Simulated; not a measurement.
Level of theory: DFT PBE, scalar-relativistic, plane waves, PAW. All cells share a 420 eV cutoff and Γ-centred k meshes spaced at most about 0.3 Å⁻¹ (about 0.25 or finer for metals, 2π included). No spin polarisation in the final relaxations.

Temperature and zero-point effects are left out.

Two forms of TeO₅ were relaxed alike.

A.

```
Te O
1.0
    -2.20168    2.20168    4.42769
     2.20168   -2.20168    4.42769
     2.20168    2.20168   -4.42769
Te O
1 5
Direct
  0.00000 0.00000 0.00000
  0.08394 0.58394 0.50000
  0.58394 0.08394 0.50000
  0.91606 0.41606 0.50000
  0.41606 0.91606 0.50000
  0.50000 0.50000 0.00000
```

B.

```
Te O
1.0
     4.75997    0.00000    0.00000
    -2.37999    4.12226    0.00000
     0.00000    0.00000    3.12573
Te O
1 5
Direct
  0.00000 0.00000 0.50000
  0.00000 0.69153 0.00000
  0.33333 0.66667 0.50000
  0.69153 0.00000 0.00000
  0.66667 0.33333 0.50000
  0.30847 0.30847 0.00000
```

Question: Which is lower in energy, and by how much?

Answer: A is lower, by 120 meV/atom. A has space group I4/mmm (No. 139), 14.3 Å³/atom and no gap on its mesh; B has space group P-62m (No. 189), 10.2 Å³/atom and no gap. Counting O atoms around Te (those within 1.25 times the shortest such distance or 1.15 times the sum of covalent radii, 1.27 where that leaves under three), A has Te 8 and B has Te 6. A holds O–O pairs (shortest 1.49 Å, as in peroxide); in B the shortest O–O distance is 2.27 Å. Even the lower one lies +0.84 eV/atom against the reference forms of the elements (uncorrected), so neither is stable at this level. In A, around Te lie 8 O at 2.32 Å; O on a site of symmetry 2mm has 1 O at 1.49 Å, 2 O at 2.32 Å and 2 Te at 2.32 Å; O on a site of symmetry 4/mmm has 8 O at 2.32 Å (long against covalent radii, as for large ions). In B, Te is surrounded by 6 O at 2.14 Å; O on a site of symmetry m2m is surrounded by 2 Te at 2.14 Å, 4 O at 2.27 Å and 2 O at 2.54 Å; around O on a site of symmetry -6 lie 6 O at 2.27 Å (long against covalent radii, as for large ions). Both come from invented guesses.

No dispersion correction is applied, so the spacing and binding between layers, chains or molecules are poorly described (I4/mmm), and this can change margins and order among such cells. These runs have no spin–orbit coupling, which can matter for Te. O stands nearly free of neighbours here, and without spin polarisation the energy of such atoms comes out too high. Cells relaxed within their symmetry can be saddle points.

Run times: of two of the runs behind this (PBE cell relaxation; inputs of 6 atoms), the shorter needed 2.6 min of wall time and the longer 5.2 min, on one thread of Intel Xeon at 2.5 GHz (Skylake/Cascade Lake). Launch command: `dft run input.yaml --threads 1 --pin off --max-ram 2560MiB --backend cpu --events-out ev --progress --plain --runs-dir out`. The hosts were shared, so the times are rough. The program was a development build.
